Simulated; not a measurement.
**LuAg (CsCl type): other levels of theory at one geometry**

One table from this session's results is given with a row withheld; the runs are named, their logs left out.

Computed with an electronic-structure code (DFT at several levels, plane waves, PAW, unless a step's input says otherwise).

## The system as given

It takes space group Pm-3m (No. 221, cubic). Conventional cell: a = 3.567 Å, b = 3.567 Å, c = 3.567 Å, α = 90.00°, β = 90.00°, γ = 90.00°. Around Lu (site symmetry m-3m) lie 8 Ag at 3.09 Å. Ag (site symmetry m-3m) has 8 Lu at 3.09 Å in its first shell of neighbours.

As a file:

```cif
data_structure
_symmetry_space_group_name_H-M 'P 1'
_symmetry_Int_Tables_number 1
_cell_length_a 3.5674
_cell_length_b 3.5674
_cell_length_c 3.5674
_cell_angle_alpha 90.000
_cell_angle_beta 90.000
_cell_angle_gamma 90.000
_cell_volume 45.40
loop_
_atom_site_label
_atom_site_type_symbol
_atom_site_fract_x
_atom_site_fract_y
_atom_site_fract_z
_atom_site_occupancy
Lu1 Lu 0.00000 0.00000 0.00000 1
Ag1 Ag 0.50000 0.50000 0.50000 1
```

This cell comes from an earlier session at PBE: 22.700 Å³/atom at 0.01 GPa, on a 10×10×10 mesh, a metal on this mesh.

Levels to run: PBE+SOC; r²SCAN; PBEsol; LDA; HSE06. Hardware: 2 threads of Arm Neoverse V1, shared host.

The first run:

The input, input.yaml:

```yaml
crystal:
  lattice:
    - [3.5674264079, 0.0, 0.0]
    - [0.0, 3.5674264079, 0.0]
    - [0.0, 0.0, 3.5674264079]
  atoms:
    - { symbol: Lu, position: [0.0, 0.0, 0.0] }
    - { symbol: Ag, position: [0.5, 0.5, 0.5] }
basis:
  ecutwfc: 420
  ecutrho_ratio: 4
kpoints:
  mp_grid: { grid: [10, 10, 10] }
hamiltonian:
  xc: pbe
scf:
  occupations: { method: gaussian, width: 0.05 }
output:
  forces: true
  stress: true
  eigenvalues: true
  populations: true
  hubbard: { sites: [{ species: Lu, l: f }] }
  dos: { projected: true, de: 0.02 }
  write_density: true
  write_potential: true
  elf: true
  volumetric_format: npy
magnetization:
  noncollinear: true
  spin_orbit: true
```

The run is started by

```
$ dft run input.yaml --threads 2 --pin off --max-ram 2662MiB --backend cpu --events-out ev --progress --plain --runs-dir out
```

Steps of the session up to this table: PBE+SOC; r²SCAN; PBEsol; LDA; HSE06.

One table of the session follows, with a row left open; its other results are not shown here.

```
  level  pressure (GPa)
    PBE             0.0
    LDA            -7.2
 PBEsol            -4.0
PBE+SOC            -0.3
 r²SCAN            -2.0
  HSE06               ?
```

Estimate the missing values for HSE06.

The run gave: pressure (GPa): 0.5. In the column «pressure (GPa)» it is the highest.

The pressure runs from -7.2 GPa (LDA) to 0.5 GPa (HSE06); a negative pressure means that level wants a smaller cell, a positive one a larger cell. Total energies of different levels have different zeros and can't be compared.

To keep in mind: Warnings in the runs' records: filled band counts differ across k points, stress exchange threshold loose, stress scf threshold loose.

Wall times with 2 atoms in the input: LDA single point, 2.8 s; PBEsol single point, 2.9 s; r2SCAN single point, 7.8 s; PBE single point, 13 s; PBE single point with spin-orbit coupling, 25 s; HSE06 single point, 45 s. They ran on 2 threads of Arm Neoverse V1. The times give a sense of scale, and aren't a controlled comparison. The machines were shared, so the times are rough. The program was a development build.
